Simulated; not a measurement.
Calculated 41K NMR of the central transition for K2BiI5O15

Cell: a diffraction structure from the COD, ions relaxed with PBE at fixed cell.

Space group Aem2 (No. 39); a = 8.2115, b = 23.2072, c = 8.1977 Å.

```csv
site,Wyckoff,site symmetry,x,y,z
K1,4a,..2,0.0000,0.0000,0.2463
K3,4c,.m.,0.5093,0.7500,0.7380
Bi,4b,..2,0.5000,0.0000,0.3166
I7,8d,1,0.2636,0.1069,0.4789
I11,8d,1,0.7567,0.1369,0.4691
I15,4c,.m.,0.0458,0.2500,0.2769
O17,8d,1,0.0565,0.0800,0.5023
O21,8d,1,0.3774,0.0418,0.5597
O25,8d,1,0.3019,0.0800,0.2679
O29,8d,1,0.7166,0.0637,0.3927
O33,8d,1,0.5510,0.1667,0.4921
O37,8d,1,0.8043,0.1701,0.2694
O41,8d,1,0.1911,0.1918,0.3259
O45,4c,.m.,0.0896,0.7500,0.5539
```

One atom of each set is listed; the run and its k-mesh use a cell of 46 atoms with edges of 8.21, 12.31, 12.31 Å.

All values are calculated (DFT, r2SCAN, plane waves and PAW, scalar-relativistic, 500 eV cutoff, Γ-centred 3×3×3 k-points, Fermi–Dirac smearing 0.02 eV), not measured.

41K has I = 3/2 and Q = 73.40 mb (Pyykkö 2018); at 16.4 T its Larmor frequency is ν₀ = 17.9 MHz. Only the quadrupole interaction is simulated: positions count from each site's isotropic chemical shift, and J coupling is left out, as are shift anisotropy and dipolar coupling, which fast spinning averages.

(1) Give C_Q, η, the quadrupolar product P_Q = |C_Q|(1 + η²/3)^½, the second-order isotropic shift and the breadth of the pattern (fast magic-angle spinning) for each K site.

Answers

(1) 

```json
{"site": "K1", "first shell": "8 O at 2.77–3.10 Å", "C_Q (MHz)": "3.18", "η": "0.11", "P_Q (MHz)": "3.19", "δ_QIS (ppm)": "-792", "breadth (kHz)": "31.4"}
{"site": "K3", "first shell": "8 O at 2.84–3.06 Å", "C_Q (MHz)": "2.54", "η": "0.72", "P_Q (MHz)": "2.75", "δ_QIS (ppm)": "-591", "breadth (kHz)": "24.3"}
```

δ_QIS = −(ν_Q²/30ν₀²)[I(I+1) − 3/4](1 + η²/3) × 10⁶ ppm with ν_Q = 3|C_Q|/[2I(2I−1)]; it falls as 1/B₀² in ppm, and the breadth as 1/B₀ in kHz.

The broadest static pattern spans 81 kHz. The table holds for spinning faster than that; slower spinning leaves sidebands.

The largest force is 1.0 eV/Å, so the atoms aren't at the calculated equilibrium and relaxing them would move these values.

Time and hardware: the run behind this (46 atoms in its input) took 3.6 min on 4 threads of Arm Neoverse V2. Command: `dft run input.yaml --threads 4 --pin off --max-ram 8192MiB --backend cpu --events-out ev --progress --plain --runs-dir out`. The host was shared, so the time is rough. The program was a development build.
